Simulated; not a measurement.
## Co₃Si₄Ni (Pmm2) at 2 levels of theory

One geometry, relaxed with PBE; plane waves with PAW potentials, scalar-relativistic. Collinear spin, ending at 1.3 μB a primitive cell. Gaps are the least over mesh and band path; pressure is positive in compression.

```yaml
crystal:
  lattice:
    - [2.82646, 0.00000, 0.00000]
    - [0.00000, 6.73977, 0.00000]
    - [0.00000, 0.00000, 4.76985]
  atoms:
    - { symbol: Co, position: [0.50000, 0.24863, 0.33519] }
    - { symbol: Co, position: [0.50000, 0.75137, 0.33519] }
    - { symbol: Co, position: [0.00000, 0.50000, 0.66476] }
    - { symbol: Si, position: [0.50000, 0.25314, 0.84162] }
    - { symbol: Si, position: [0.50000, 0.74686, 0.84162] }
    - { symbol: Si, position: [0.00000, 0.00000, 0.15869] }
    - { symbol: Si, position: [0.00000, 0.50000, 0.16090] }
    - { symbol: Ni, position: [0.00000, 0.00000, 0.66202] }
```

```
level  cutoff (eV)  k mesh  gap (eV)  pressure (GPa)  largest moment (μB)
  PBE          420  14×6×8         0             0.0                 0.47
```

What comes out on the same cell with LDA?

```csv
level,cutoff (eV),k mesh,gap (eV),pressure (GPa),largest moment (μB)
LDA,420,14×6×8,0,-11.8,0.37
```

It was reached by relaxing an invented guess, and it needn't be the stable form of this composition.

Run times: 3 of the runs behind this (inputs of 8 atoms) needed 4.9 to 8.2 min of wall time each, on 4 threads of Intel Xeon at 2.5 GHz (Skylake/Cascade Lake). For example: LDA single point, 5.7 min; PBE cell relaxation, 8.2 min. Each time covers all that its run computed. The hosts were shared, and the program was a development build.
